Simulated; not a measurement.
Computed with DFT PBE, scalar-relativistic, plane waves, PAW. All cells share a 420 eV cutoff and Γ-centred k meshes spaced at most about 0.3 Å⁻¹ (about 0.25 or finer for metals, 2π included). No spin polarisation.

Temperature and zero-point effects are left out.

Question: Order these relaxed structures of InGa3As2 by energy, lowest first, with the energy over the lowest of them.
A.

```cif
data_structure
_symmetry_space_group_name_H-M 'Cmmm'
_symmetry_Int_Tables_number 65
_cell_length_a 5.6827
_cell_length_b 9.6631
_cell_length_c 4.8431
_cell_angle_alpha 90.000
_cell_angle_beta 90.000
_cell_angle_gamma 90.000
_cell_volume 265.95
loop_
_atom_site_label
_atom_site_type_symbol
_atom_site_symmetry_multiplicity
_atom_site_Wyckoff_symbol
_atom_site_fract_x
_atom_site_fract_y
_atom_site_fract_z
_atom_site_occupancy
In1 In 2 b 0.50000 0.00000 0.00000 1
Ga1 Ga 4 i 0.50000 0.33545 0.00000 1
Ga2 Ga 2 d 0.00000 0.00000 0.50000 1
As1 As 4 f 0.25000 0.25000 0.50000 1
```

B.

```cif
data_structure
_symmetry_space_group_name_H-M 'R-3m:H'
_symmetry_Int_Tables_number 166
_cell_length_a 5.2327
_cell_length_b 5.2327
_cell_length_c 17.4669
_cell_angle_alpha 90.000
_cell_angle_beta 90.000
_cell_angle_gamma 120.000
_cell_volume 414.18
loop_
_atom_site_label
_atom_site_type_symbol
_atom_site_symmetry_multiplicity
_atom_site_Wyckoff_symbol
_atom_site_fract_x
_atom_site_fract_y
_atom_site_fract_z
_atom_site_occupancy
In1 In 3 b 0.33333 0.66667 0.16667 1
Ga1 Ga 9 e 0.00000 0.50000 0.00000 1
As1 As 6 c 0.66667 0.33333 0.14789 1
```

C.

```cif
data_structure
_symmetry_space_group_name_H-M 'P6/mmm'
_symmetry_Int_Tables_number 191
_cell_length_a 6.4907
_cell_length_b 6.4907
_cell_length_c 3.8736
_cell_angle_alpha 90.000
_cell_angle_beta 90.000
_cell_angle_gamma 120.000
_cell_volume 141.33
loop_
_atom_site_label
_atom_site_type_symbol
_atom_site_symmetry_multiplicity
_atom_site_Wyckoff_symbol
_atom_site_fract_x
_atom_site_fract_y
_atom_site_fract_z
_atom_site_occupancy
In1 In 1 a 0.00000 0.00000 0.00000 1
Ga1 Ga 3 g 0.50000 0.00000 0.50000 1
As1 As 2 c 0.33333 0.66667 0.00000 1
```

Answer: C (0 meV/atom), A (27 meV/atom), B (140 meV/atom). Forms: C P6/mmm; A Cmmm; B R-3m. Counting As atoms around Ga and In (those within 1.25 times the shortest such distance or 1.15 times the sum of covalent radii, 1.27 where that leaves under three; the shortest distance is added where it exceeds 1.18 times the sum of covalent radii; a slash parts the counts of unlike sites): C has In 6 from 3.7 Å, Ga 4; A has In 8 from 3.7 Å, Ga 4/4 from 2.9 Å; B has In 6, Ga 2 from 3.0 Å. All come from invented guesses. Even the lowest of the cells shown lies +0.11 eV/atom against the elements.

For metals, differences of a few meV/atom aren't resolved. Cells relaxed within their symmetry can be saddle points. Some types were kept out of the candidates beforehand, so the set may lack a known form.
